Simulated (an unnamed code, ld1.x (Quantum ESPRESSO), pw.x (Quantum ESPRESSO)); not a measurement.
From atom to crystal: TM potential for rhenium

| Quantity | Value |
| --- | --- |
| Element | rhenium |
| Generator | ld1.x (Quantum ESPRESSO) 7.5 |
| Type | norm-conserving Troullier–Martins (Kleinman–Bylander form) |
| Functional | PBE |
| Relativity | scalar-relativistic |
| Frozen core | [Xe] 4f14 |
| Valence charge | 7 |
| Reference configuration | 5d5 6s2 6p0 |
| Partial waves | 6s (bound): rc 2.05 bohr; 6p (bound, empty): rc 3.50 bohr; 5d (bound): rc 1.85 bohr |
| Local potential | all-electron potential smoothed inside 2.30 bohr (lloc = -1) |
| Core correction | none |

Atomic tests: cutoffs needed: 35 Ry and 50 Ry (the cutoffs (Ry, on a coarse ladder) from which the occupation-weighted sum of valence levels, in a spherical-Bessel basis at the reference potential, stays within 10 and 1 mRy of its value at 400 Ry); ghost test: ghost state, extra bound levels that the all-electron valence spectrum of the same l lacks: s at -8.9 eV; a true bound ghost makes a file unfit for plane-wave use (spherical-Bessel basis up to 400 Ry, 20 bohr box); configuration tests: 1 of 7 tests not solved or not reliable.

Crystal test: bcc Re in pw.x 7.5, no spin, 15³ k-points, Fermi–Dirac smearing 0.01 Ry, cutoffs 60/240 Ry. The reference is all-electron LAPW (unnamed code) with the same functional, mesh and smearing; V0 and B0 come from Birch–Murnaghan fits to the pressures at five volumes. Errors are pseudo minus all-electron; Δ is the rms difference of the E(V) curves that follow from these fits, minima aligned, over ±6 % about the mean V0. Mesh and smearing are coarse, so the numbers serve the comparison and aren't converged zero-temperature values; the lattice is a test structure that the element need not adopt.

```
V (Å³/atom)  P all-electron (GPa)  P pseudo (GPa)
     14.327                 21.30           33.74
     14.704                 10.39           22.73
     15.081                  0.89           13.00
     15.458                 -7.39            4.38
     15.835                -14.60           -3.24
```

All-electron: a0 = 3.115 Å (V0 = 15.12 Å³/atom), B0 = 350.4 GPa.

Pseudopotential: mean pressure error (GPa): +12.01; a0 (Å): 3.153; a0 error (%): +1.20; B0 error (%): -10.3; Δ (meV/atom): 39.4. The largest radius (3.50 bohr) exceeds half the bond length (2.55 bohr), so the spheres overlap, which is one possible source of error among others. This is a poor potential for the solid. Note: ghost state, extra bound levels that the all-electron valence spectrum of the same l lacks: s at -8.9 eV. A true bound ghost makes a file unfit for plane-wave use. Atomic configuration tests: 1 of 7 tests not solved or not reliable. The logarithmic derivative shows an extra or strongly shifted pseudo pole above the reference energy (p near 1.53 Ry).

Problem. At the middle volume, how do free energy and pressure move when the wave cutoff is lowered (ecutrho kept at four times it)?

Solution.

```csv
cutoff (Ry),shift of F (meV/atom),shift of P (GPa)
27,+300.3,-12.66
36,+33.2,-1.45
48,+14.6,-0.22
```

Input at the middle volume:

```
&control
  calculation='scf', prefix='x', pseudo_dir='./', outdir='./tmp', tstress=.true., disk_io='none'
/
&system
  ibrav=0, nat=1, ntyp=1, ecutwfc=60, ecutrho=240, nbnd=11,
  occupations='smearing', smearing='fd', degauss=0.01
/
&electrons
  conv_thr=1e-09, mixing_beta=0.4, electron_maxstep=70
/
ATOMIC_SPECIES
Re 1.0 Re.UPF
CELL_PARAMETERS angstrom
  -1.55640774 1.55640774 1.55640774
  1.55640774 -1.55640774 1.55640774
  1.55640774 1.55640774 -1.55640774
ATOMIC_POSITIONS crystal
Re 0.0000 0.0000 0.0000
K_POINTS automatic
15 15 15 0 0 0
```

```bash
pw.x < Re.scf.in > Re.scf.out
```

Lines of the output:

```
Message from routine setup:
     using ibrav=0 with symmetry is DISCOURAGED, use correct ibrav instead
     lattice parameter (alat)  =       5.0943  a.u.
     unit-cell volume          =     101.7716 (a.u.)^3
     number of electrons       =         7.00
     number of Kohn-Sham states=           11
     kinetic-energy cutoff     =      60.0000  Ry
     charge density cutoff     =     240.0000  Ry
     scf convergence threshold =      1.0E-09
     Exchange-correlation= PBE
     number of k points=   120  Fermi-Dirac smearing, width (Ry)=  0.0100
     iteration #  1     ecut=    60.00 Ry     beta= 0.40
     total energy              =     -22.39419909 Ry
     estimated scf accuracy    <       1.62709022 Ry
     iteration #  2     ecut=    60.00 Ry     beta= 0.40
     total energy              =     -22.52808537 Ry
     estimated scf accuracy    <       0.13483538 Ry
     iteration #  3     ecut=    60.00 Ry     beta= 0.40
     total energy              =     -22.52699330 Ry
     estimated scf accuracy    <       0.11042963 Ry
     iteration #  4     ecut=    60.00 Ry     beta= 0.40
     total energy              =     -22.47502092 Ry
     estimated scf accuracy    <       0.85374882 Ry
     iteration #  5     ecut=    60.00 Ry     beta= 0.40
     total energy              =     -22.56020719 Ry
     estimated scf accuracy    <       0.00017727 Ry
     iteration #  6     ecut=    60.00 Ry     beta= 0.40
     total energy              =     -22.54028633 Ry
     estimated scf accuracy    <       0.18435703 Ry
     iteration #  7     ecut=    60.00 Ry     beta= 0.40
     total energy              =     -22.55737053 Ry
     estimated scf accuracy    <       0.00019612 Ry
     iteration #  8     ecut=    60.00 Ry     beta= 0.40
     total energy              =     -22.55740202 Ry
     estimated scf accuracy    <       0.00006862 Ry
     iteration #  9     ecut=    60.00 Ry     beta= 0.40
     total energy              =     -22.55741204 Ry
     estimated scf accuracy    <       0.00002583 Ry
     iteration # 10     ecut=    60.00 Ry     beta= 0.40
     total energy              =     -22.55741800 Ry
     estimated scf accuracy    <       0.00001370 Ry
     iteration # 11     ecut=    60.00 Ry     beta= 0.40
     total energy              =     -22.55741848 Ry
     estimated scf accuracy    <       0.00000122 Ry
     iteration # 12     ecut=    60.00 Ry     beta= 0.40
     total energy              =     -22.55741860 Ry
     estimated scf accuracy    <          9.6E-09 Ry
     iteration # 13     ecut=    60.00 Ry     beta= 0.40
     total energy              =     -22.55741860 Ry
     estimated scf accuracy    <       0.00000007 Ry
     iteration # 14     ecut=    60.00 Ry     beta= 0.40
     total energy              =     -22.55741860 Ry
     estimated scf accuracy    <          6.7E-09 Ry
     iteration # 15     ecut=    60.00 Ry     beta= 0.40
     total energy              =     -22.55741860 Ry
     estimated scf accuracy    <          1.2E-09 Ry
     iteration # 16     ecut=    60.00 Ry     beta= 0.40
     the Fermi energy is    17.1896 ev
!    total energy              =     -22.55741860 Ry
     estimated scf accuracy    <          5.5E-13 Ry
     smearing contrib. (-TS)   =      -0.01497695 Ry
     The total energy is F=E-TS. E is the sum of the following terms:
     one-electron contribution =      12.09004273 Ry
     hartree contribution      =       1.02363619 Ry
     xc contribution           =      -5.34138732 Ry
     ewald contribution        =     -30.31473325 Ry
     convergence has been achieved in  16 iterations
          total   stress  (Ry/bohr**3)                   (kbar)     P=      129.97
     Message from routine punch:
     Nothing written, as per user request (disk_io='none')
```

The run at the middle volume (120 k-points, 16 iterations) took about 18 s on one core of a shared host (Neoverse-V1, 32 threads, 247 GiB, load 22).
